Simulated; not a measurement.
Level of theory: DFT PBE, scalar-relativistic, plane waves, PAW. All cells share a 420 eV cutoff and Γ-centred k meshes spaced about 0.3 Å⁻¹ or finer (0.25 for metals, 2π included). These runs have no spin polarisation.

These are static total energies at zero pressure.

Compare these two cells of TiSn2Te4, each relaxed at this level.

A.

```yaml
crystal:
  lattice:
    - [4.60221, -6.16996, 0.00000]
    - [4.60221, 6.16996, 0.00000]
    - [0.00000, 0.00000, 4.19668]
  atoms:
    - { symbol: Ti, position: [0.00000, 0.00000, 0.00000] }
    - { symbol: Sn, position: [0.50000, 0.00000, 0.50000] }
    - { symbol: Sn, position: [0.00000, 0.50000, 0.50000] }
    - { symbol: Te, position: [0.22964, 0.77036, 0.00000] }
    - { symbol: Te, position: [0.77036, 0.22964, 0.00000] }
    - { symbol: Te, position: [0.21157, 0.21157, 0.50000] }
    - { symbol: Te, position: [0.78843, 0.78843, 0.50000] }
```

B.

```yaml
crystal:
  lattice:
    - [8.11950, 0.00000, 0.00000]
    - [0.00000, 13.90955, 0.00000]
    - [0.00000, 0.00000, 4.12118]
  atoms:
    - { symbol: Ti, position: [0.50000, 0.50000, 0.00000] }
    - { symbol: Ti, position: [0.00000, 0.00000, 0.00000] }
    - { symbol: Sn, position: [0.84738, 0.65209, 0.50000] }
    - { symbol: Sn, position: [0.15262, 0.34791, 0.50000] }
    - { symbol: Sn, position: [0.65262, 0.15209, 0.50000] }
    - { symbol: Sn, position: [0.34738, 0.84791, 0.50000] }
    - { symbol: Te, position: [0.59697, 0.69468, 0.00000] }
    - { symbol: Te, position: [0.40303, 0.30532, 0.00000] }
    - { symbol: Te, position: [0.72613, 0.45074, 0.50000] }
    - { symbol: Te, position: [0.27387, 0.54926, 0.50000] }
    - { symbol: Te, position: [0.09697, 0.80532, 0.00000] }
    - { symbol: Te, position: [0.90303, 0.19468, 0.00000] }
    - { symbol: Te, position: [0.22613, 0.04926, 0.50000] }
    - { symbol: Te, position: [0.77387, 0.95074, 0.50000] }
```

**Question.** Which would you expect to be lower, and how large is the difference?

**Answer.** A is lower, by 23 meV/atom. A has space group Cmmm (No. 65), 34.0 Å³/atom and no gap on its mesh; B has space group Pbam (No. 55), 33.2 Å³/atom and no gap. Counting Te atoms around Sn and Ti (those within 1.25 times the shortest such distance or 1.15 times the sum of covalent radii, 1.27 where that leaves under three; a plus sign parts nearer from farther groups), A has Ti 6, Sn 6 and B has Ti 6, Sn 3+2. Both come from trial cells of a structure search.

No dispersion correction is applied, so the spacing and binding between layers, chains or molecules are poorly described (Pbam), and this can change margins and order among such cells. Spin–orbit coupling, which can matter for Te, is left out. The zero gap of Cmmm, Pbam may come from the functional, which often closes small gaps, or the cell may be a true semimetal. Trial moments fell under 0.15 μB along the way in Cmmm; another start might hold them. Cells relaxed within their symmetry can be saddle points.

Wall times, where recorded: PBE single point (7 atoms), 1.8 min on one thread; PBE cell relaxation (2 runs, 7 to 14 atoms), 2.9 to 7.7 min each on 1 to 4 threads. They ran on AMD EPYC 7R43 (Zen 3). Launch command of the longest: `dft run input.yaml --threads 4 --pin off --max-ram 10240MiB --backend cpu --events-out ev --progress --plain --runs-dir out`. The times give a sense of scale, and aren't a controlled comparison. The hosts were shared, and the program was a development build.
